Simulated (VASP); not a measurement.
Input of a VASP 6.6.1 run:

Contents of INCAR:

```
SYSTEM = LiO
ALGO     = Fast           ! electronic algorithm
EDIFF    = 1E-6           ! SCF threshold, eV
ENCUT    = 520            ! plane-wave cutoff, eV
GGA      = PE             ! functional
ISIF     = 2              ! what is computed and relaxed
ISMEAR   = 0              ! smearing method
ISPIN    = 2              ! spin polarisation
LASPH    = .TRUE.         ! aspherical terms in the spheres
LCHARG   = .FALSE.        ! write CHGCAR
LORBIT   = 11             ! projections on sites
LREAL    = .FALSE.        ! projectors in reciprocal space
LWAVE    = .FALSE.        ! write WAVECAR
MAGMOM   = 0 0 1.08 1.08  ! initial moments
NBANDS   = 21             ! bands
NELM     = 150            ! most SCF steps
PREC     = Accurate       ! precision mode
SIGMA    = 0.1            ! smearing width, eV
```

The input KPOINTS:

```
k-points
0
G
  16 16 16
  0 0 0
```

File POSCAR:

```
LiO
1.0
    0.0000000000      2.6357469775      2.6357469775
    2.6357469775      0.0000000000      2.6357469775
    2.6357469775      2.6357469775      0.0000000000
Li O
2 2
Direct
    0.5000000000      0.5000000000      0.5000000000
    0.7500000000      0.7500000000      0.7500000000
    0.0000000000      0.0000000000      0.0000000000
    0.2500000000      0.2500000000      0.2500000000
```

Potentials or basis: VASP PAW PBE potentials, release 64 (Li_sv, O).

Run with:

```console
$ cat potpaw_PBE.64/Li_sv/POTCAR potpaw_PBE.64/O/POTCAR > POTCAR
$ mpirun -np 1 vasp_std > vasp.out
```

Problem. Estimate the site moments.

Solution. Li -0.01; O +0.88 μB.

Problem. Predict the net moment.

Solution. 2.00 μB per cell.

Problem. What does it give for the band gap on the k mesh?

Solution. None (metal or under the smearing width).

Cost: the PBE single point behind this (4 atoms in its input) took 3.9 min on one MPI rank of Intel Xeon Platinum 8488C (Sapphire Rapids). The host was shared with other jobs.
